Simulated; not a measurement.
Method: DFT PBE, scalar-relativistic, plane waves, PAW. All cells share a 420 eV cutoff and Γ-centred k meshes spaced about 0.3 Å⁻¹ or finer (0.25 for metals, 2π included). No spin polarisation.

Relaxed structures of B₂Ru₃, with energies over the first row. Coordination counts B atoms around Ru (those within 1.25 times the shortest such distance or 1.15 times the sum of covalent radii, 1.27 where that leaves under three; a slash parts the counts of unlike sites).

```json
{"#": "1", "form": "P6_3/mmc", "sites": "B 4f; Ru 4f, 2d", "V (Å³/atom)": "11.0", "coordination": "Ru 3/6", "ΔE (meV/atom)": "0"}
{"#": "2", "form": "P6_3/mmc", "sites": "B 4e; Ru 4f, 2c", "V (Å³/atom)": "11.0", "coordination": "Ru 3/6", "ΔE (meV/atom)": "82"}
{"#": "3", "form": "Immm", "sites": "B 4h; Ru 2a, 4j", "V (Å³/atom)": "10.9", "coordination": "Ru 4", "ΔE (meV/atom)": "124"}
```

A further structure, relaxed alike:

```cif
data_structure
_symmetry_space_group_name_H-M 'R-3m:H'
_symmetry_Int_Tables_number 166
_cell_length_a 2.8181
_cell_length_b 2.8181
_cell_length_c 24.0627
_cell_angle_alpha 90.000
_cell_angle_beta 90.000
_cell_angle_gamma 120.000
_cell_volume 165.50
loop_
_atom_site_label
_atom_site_type_symbol
_atom_site_symmetry_multiplicity
_atom_site_Wyckoff_symbol
_atom_site_fract_x
_atom_site_fract_y
_atom_site_fract_z
_atom_site_occupancy
B1 B 6 c 0.66667 0.33333 0.72865 1
Ru1 Ru 3 a 0.00000 0.00000 0.00000 1
Ru2 Ru 6 c 0.00000 0.00000 0.88019 1
```

Question: Where does it fall in the ranking, and at what energy?

Answer: It falls between rows 2 and 3, 104 meV/atom above row 1, with space group R-3m (No. 166) and 11.0 Å³/atom. Counting B atoms around Ru, this cell and row 1 both have Ru 3/6. Around B lie 6 Ru at 2.14–2.21 Å; Ru on a site of symmetry -3m has 6 B at 2.21 Å; Ru on a site of symmetry 3m has 3 B at 2.14 Å.

For metals, differences of a few meV/atom aren't resolved. Trial moments fell under 0.15 μB along the way in P6_3/mmc, R-3m and Immm; another start might hold them. With atoms moved at random, row 1 came back. Row 2, row 3 and the further cell had no clear such test and can be saddle points.

Wall times, where recorded: PBE single point (4 runs, 5 to 10 atoms), 11 to 19 s each on one thread; PBE cell relaxation (4 runs, 5 to 10 atoms), 75 s to 2.1 min each on one thread; PBE phonon run, 15 min on 3 threads. They ran on Intel Xeon Platinum 8259CL (Skylake/Cascade Lake). Launch command of the longest: `dft run input.yaml --threads 3 --pin off --max-ram 7680MiB --backend cpu --events-out ev --progress --plain --runs-dir out`. Each time covers all that its run computed. The hosts were shared, so the times are rough. The program was a development build.
